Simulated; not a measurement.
Input

```yaml
crystal:
  lattice:
    - [3.1798105472, 0.0, 0.0]
    - [-1.5899052736, 2.7537967131, 0.0]
    - [0.0, 0.0, 10.3357761984]
  atoms:
    - { symbol: Mg, position: [0.0, 0.0, 0.0] }
    - { symbol: Mg, position: [0.0, 1.0, 0.5] }
    - { symbol: Mg, position: [0.3333333333, 0.6666666667, 0.25] }
    - { symbol: Mg, position: [0.6666666667, 0.3333333333, 0.75] }
hamiltonian:
  xc: r2scan
  pseudopotentials:
    kind: paw
    paw:
      Mg: "pseudopotentials/Mg.paw"
basis:
  ecutwfc: 500
  fft_grid_basis: typed
kpoints:
  mp_grid: { grid: [13, 13, 4], shift: [0, 0, 0] }
magnetization:
  spin_polarized: false
scf:
  occupations: { method: fermi_dirac, width: 0.1 }
  lower_state_search: "off"
output:
  stress: true
```

Terminal output

```
Engine: dft, x86_64-unknown-linux-gnu
Pseudopotentials: kind: paw
Pseudopotential: Mg, paw, valence charge 10, recommended cutoff 500 eV (meta_gga) 
Functional definition: r2SCAN
  parameter k0 = 0.174
  parameter k1 = 0.065
  parameter a1 = 4.9479
  exchange = r2scan_x(k0 = k0, k1 = k1, a1 = a1)
  correlation = r2scan_c
Crystal: 4 atoms, lattice volume = 90.506 Å³
Basis set: ecut = 500 eV, 2311 PW (Γ), exchange–correlation on 96×96×320 points (64 copies of the dense FFT grid, shifted against one another)
Bands: 24, of which v1, the nominal top of the filled ones, is band 20 counted from 1 (19 counted from 0)
Symmetry: 24 space group operations
Space group: P63/mmc (ITA 194), of the structure as read, at distance tolerance 4.5e-5 Å
k-points: 63 of 676
Non-local potential: Mg, projectors of the file, l = 0: 3, l = 1: 2, l = 2: 1
PAW form: soft (Blöchl's): semilocal exchange-correlation on the pseudo side does not see the compensation charge
PAW frozen core: Mg, regenerated for the run's functional (the file was generated under x = pbe(κ = 0.804, μ = 0.2195149727645171), c = pbe(β = 0.06672455060314922))
PAW one-centre angular grid: Mg, 302 points (default); XC on 224 Gauss nodes
Initial density: superposition of atomic densities (neutral atoms: chi_scale 0, normalization atom), corrected by the library's trained network
Initial wavefunctions: pseudopotential atomic-orbital guess
Functional: x = r2scan, c = r2scan; τ floored in thin density (d = 2e-4 eV/Å³)
SCF iter   1: F=-7705.593389 eV  HF=-7705.587987 eV  |F-HF|=5.40e-3  |Δ(HF+E_count)|=         —  Δρ=7.34e-3  dr2=1.60e-2  dr2_τ=1.29e-3  ethr=1.77e-3  ⟨swp⟩=5.5  Hψ=6461  notcnv=0
SCF iter   2: F=-7705.605194 eV  HF=-7705.604900 eV  |F-HF|=2.94e-4  |Δ(HF+E_count)|=   1.69e-2  Δρ=3.18e-3  dr2=4.30e-3  dr2_τ=1.03e-4  ethr=4.00e-5  ⟨swp⟩=2.0  Hψ=3780  notcnv=0
SCF iter   3: F=-7705.605942 eV  HF=-7705.605790 eV  |F-HF|=1.52e-4  |Δ(HF+E_count)|=   8.89e-4  Δρ=9.26e-4  dr2=7.98e-4  dr2_τ=1.40e-5  ethr=1.08e-5  ⟨swp⟩=2.0  Hψ=3040  notcnv=0
SCF iter   4: F=-7705.605962 eV  HF=-7705.605974 eV  |F-HF|=1.20e-5  |Δ(HF+E_count)|=   1.84e-4  Δρ=1.77e-4  dr2=4.16e-5  dr2_τ=5.95e-7  ethr=1.99e-6  ⟨swp⟩=1.0  Hψ=1764  notcnv=0
SCF iter   5: F=-7705.605966 eV  HF=-7705.605965 eV  |F-HF|=8.52e-7  |Δ(HF+E_count)|=   9.06e-6  Δρ=3.71e-5  dr2=6.72e-7  dr2_τ=2.66e-8  ethr=1.04e-7  ⟨swp⟩=2.8  Hψ=2342  notcnv=0
SCF iter   6: F=-7705.605966 eV  HF=-7705.605966 eV  |F-HF|=9.18e-9  |Δ(HF+E_count)|=   9.85e-7  Δρ=5.19e-6  dr2=1.46e-8  dr2_τ=5.30e-10  ethr=2.50e-10  ⟨swp⟩=4.1  Hψ=4738  notcnv=0
SCF 1 converged in 6 iterations: F = -7705.605966 eV  dr2 = 1.46e-8
SCF converged after 6 iterations
Free energy (F): -7705.605966 eV
Harris-Foulkes:  -7705.605966 eV  (|F-HF|=9.18e-9)
Internal energy: -7705.541887 eV  (E = F + TS)
E sigma→0 (E₀):  -7705.573926 eV
Entropy (-TS):   -0.064079 eV (-16.020 meV/atom)
Fermi energy:    5.836565 eV
--- Per-component energies (eV) ---
  E_band       = -1481.638233
  E_kinetic    = 297.552456
  E_local      = -6464.045643  (includes V_loc(G=0)·N_el)
  E_nonlocal   = 383.561967
  E_hartree    = 2309.048933
  E_xc         = -105.664233
  E_vxc        = -153.419748  (∫ρ·V_xc dr)
  E_paw        = -1185.044778  (= ΣΔE_a)
  E_vpaw       = -173.400553  (= ΣTr[D̂ρ^β])
  E_aug_tail   = -0.000006  (compensation charges beyond the density's cutoff)
  E_vtau       = 10.017714  (kinetic-family band-sum trace: ∫τ·v_τ [+ j·A + Jᵃ·Aᵃ] dr)
  E_ewald      = -2940.845751
  E_core_change = -0.104833  (= ΣΔE_core)
  E_smearing   = -0.064079  (= −TS)
  E_closure    = -0.000000  (closes the sum)
  Σ components = -7705.605966   (vs F -7705.605966, Δ=0.00e0)
--- Stress (GPa, compression-positive) ---
        0.127869      -0.000000       0.000000
        0.000000       0.127869       0.000000
        0.000000       0.000000      -0.025387
  P = ⅓ Tr σ = 0.0768 GPa (0.768 kbar)
```

Command:

```sh
dft run input.yaml --threads 1 --pin off --max-ram 3584MiB --backend cpu --events-out ev --progress --plain --runs-dir out
```

On 1 thread of Intel(R) Xeon(R) Platinum 8259CL CPU @ 2.50GHz (Skylake/Cascade Lake) (shared host) this took about 16 s of wall time and 16 s of CPU time.
